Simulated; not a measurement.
Computed with an electronic-structure code (plane waves, PAW, 600 eV cutoff): r²SCAN, scalar-relativistic, no spin polarisation, Γ-centred 6×6×6 mesh, 0.05 eV Gaussian smearing. The datasets are the program's generated set soft_2.

A crystal of composition KXTe2, relaxed at this level of theory, gives this pattern between 10° and 80°.

Cu Kα1 powder pattern (kinematic, no thermal factors).
| 2θ (°) | relative intensity |
| --- | --- |
| 10.78 | 42 |
| 21.46 | 16 |
| 25.68 | 100 |
| 27.92 | 4 |
| 33.22 | 14 |
| 36.19 | 38 |
| 37.07 | 39 |
| 38.71 | 13 |
| 43.23 | 3 |
| 44.15 | 7 |
| 45.64 | 21 |
| 45.95 | 8 |
| 47.03 | 1 |
| 50.62 | 5 |
| 52.77 | 13 |
| 56.04 | 2 |
| 58.23 | 3 |
| 58.97 | 17 |
| 60.19 | 19 |
| 60.45 | 4 |
| 61.35 | 1 |
| 64.38 | 5 |
| 64.50 | 5 |
| 66.23 | 13 |
| 66.81 | 7 |
| 67.90 | 3 |
| 69.11 | 6 |
| 73.07 | 4 |
| 76.79 | 3 |
| 77.02 | 3 |
| 78.94 | 4 |
| 79.97 | 2 |

Task: Which lattice and cell does the pattern come from?

Result: Trigonal, space group R-3m (No. 166), a = 4.847 Å, b = 4.847 Å, c = 24.597 Å, α = 90.00°, β = 90.00°, γ = 120.00°. The line positions fix the lattice at most, not the space group, and lines under 1 % of the strongest aren't listed; this is the group of the computed cell.

The calculation on KXTe2, where X is one element, gave:

```
Band gap                                              : 2.25 eV
Smallest direct gap                                   : 2.65 eV
Bader charges                                         : K 0.81; X 1.94; Te -1.37 e
f electrons (orthogonalised atomic orbitals)          : X 0.44
Formation energy from the elements (0 K, uncorrected) : -1.78 eV/atom
Bulk modulus (Birch–Murnaghan)                        : 24 GPa
Pressure derivative B0′                               : 4.8
Shear modulus (Hill)                                  : 15.2 GPa
Young's modulus                                       : 38 GPa
Poisson's ratio                                       : 0.24
Elastically stable                                    : yes
```

Sites: K on 3b, X on 3a, Te on 6c.

Task: Which element is X?
A. Ac
B. Ra
C. Th
D. Pa

Result: A. X is Ac, so the compound is KAcTe2.

The cell came from substitution into a structure type; whether the compound takes it is for experiment to say.

Kohn–Sham gaps of semilocal functionals lie under measured ones, often by a third or more. No spin–orbit coupling, a notable omission for heavy elements.

Wall-clock times with 4 atoms in the input, where recorded: r2SCAN fixed-volume relaxation (5 runs), 60 to 74 s each; r2SCAN single point, 66 s; r2SCAN elastic-constant run, 12 min. They ran on 4 threads (processor not recorded). The times give a sense of scale, and aren't a controlled comparison. The program was a development build.
